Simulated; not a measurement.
A first try at a few random alloy cells with their mixing energies of Pd-Rh random alloys, using the Python package of the program (0.2.0).

`pd_run.py`
```python
"""Random Pd-Rh cells of 8 mixed sites, after relaxing cells and atoms."""

from collections import Counter
import warnings

import dft as az
import numpy as np

ECUT = 510
FUNCTIONAL = "PBE"
MESH = (0, 4, 4)
FILLING = "gaussian"
SIGMA = 0.1


def fcc(A, a):
    return (
        az.Lattice.fcc(a)
        .space_group(225)
        .atom(A, [0, 0, 0])
        .primitive()
    )

A_FIRST, A_LAST = 3.89, 3.8


def ground_state(name, crystal):
    calc = (
        crystal.calculation()
        .basis(ECUT)
        .functional(FUNCTIONAL)
        .kpoints(*MESH)  # the mesh must be finer for metals
        .occupations(FILLING, width=SIGMA)  # the run then minimises F = E - TS
        .band_table()  # levels at the mesh points
    )
    calc = calc.relax(force_tolerance=0.01, max_steps=30, cell=True)
    return calc.run()


def volume_per_atom(outcome):
    return abs(np.linalg.det(outcome.lattice.cell_ang)) / len(outcome.lattice.sites)


def counts(outcome):
    return Counter(site.symbol for site in outcome.lattice.sites)

warnings.simplefilter("ignore", az.DeckWarning)

phases = {"Pd": fcc("Pd", A_FIRST), "Rh": fcc("Rh", A_LAST)}
for k in [5]:
    a = A_FIRST + (A_LAST - A_FIRST) * k / 8
    supercell = fcc("Pd", a).supercell(2).resolved()
    for seed in [7]:
        drawn = supercell.site_disorder().occupy("Pd", Pd=8 - k, Rh=k).random(seed=seed)
        phases[f"Pd{8 - k}Rh{k} seed {seed}"] = drawn.crystal

done = {name: ground_state(name, crystal) for name, crystal in phases.items()}

# x is the share of the second element on the mixed sites; both end members stand on this same lattice
x = {name: counts(o)["Rh"] / (counts(o)["Pd"] + counts(o)["Rh"]) for name, o in done.items()}
first, last = min(x, key=x.get), max(x, key=x.get)
energy = {name: o.report["energy_sigma0_ev"] / len(o.lattice.sites) for name, o in done.items()}
volume = {name: volume_per_atom(o) for name, o in done.items()}
rows = []
for name in sorted(done, key=x.get):
    line = lambda table: (1 - x[name]) * table[first] + x[name] * table[last]
    rows.append((name, x[name], 1000 * (energy[name] - line(energy)), volume[name], 100 * (volume[name] / line(volume) - 1)))
print("      cell       x(Rh)  E_mix (meV/atom)  V (A^3/atom)  excess V (%)")
for row in rows:
    print(f"{str(row[0]):>10}  {row[1]:10.3f}  {row[2]:+16.1f}  {row[3]:12.3f}  {row[4]:+12.2f}")
```

Running `python pd_run.py` prints:
```text
Traceback (most recent call last):
  File "pd_run.py", line 57, in <module>
    done = {name: ground_state(name, crystal) for name, crystal in phases.items()}
                  ~~~~~~~~~~~~^^^^^^^^^^^^^^^
  File "pd_run.py", line 37, in ground_state
    return calc.run()
           ~~~~~~~~^^
  ...
dft.RefusalError: invalid value for `kpoints.mp_grid.grid`: each dimension must be in 1..=255
```
(Library frames cut from the traceback.)

What is wrong, and how is it mended?

The fault: a mesh division is zero. Mended:

```diff
--- before
+++ after
@@ -10,3 +10,3 @@
 FUNCTIONAL = "PBE"
-MESH = (0, 4, 4)
+KSPACING = 0.27
 FILLING = "gaussian"
@@ -31,3 +31,3 @@
         .functional(FUNCTIONAL)
-        .kpoints(*MESH)  # the mesh must be finer for metals
+        .kpoints(spacing=KSPACING)  # the mesh must be finer for metals
         .occupations(FILLING, width=SIGMA)  # the run then minimises F = E - TS
```

After the fix:

```console
$ python pd_run.py
      cell       x(Rh)  E_mix (meV/atom)  V (A^3/atom)  excess V (%)
        Pd       0.000              +0.0        15.350         +0.00
Pd3Rh5 seed 7       0.625             +91.7        14.495         -0.35
        Rh       1.000              +0.0        14.063         +0.00
```

Notes:
- Cells of eight mixed sites are far from the random limit, and both end members stand on the same lattice, which need not be their own. Differences under about 40 meV an atom lie within the error of mesh and functional.
- The cells are prototypes set up for this calculation and needn't exist.
- It ran for 64 s on 1 thread of Intel(R) Xeon(R) 6975P-C (Granite Rapids), on a shared host, peak memory 0.71 GiB.
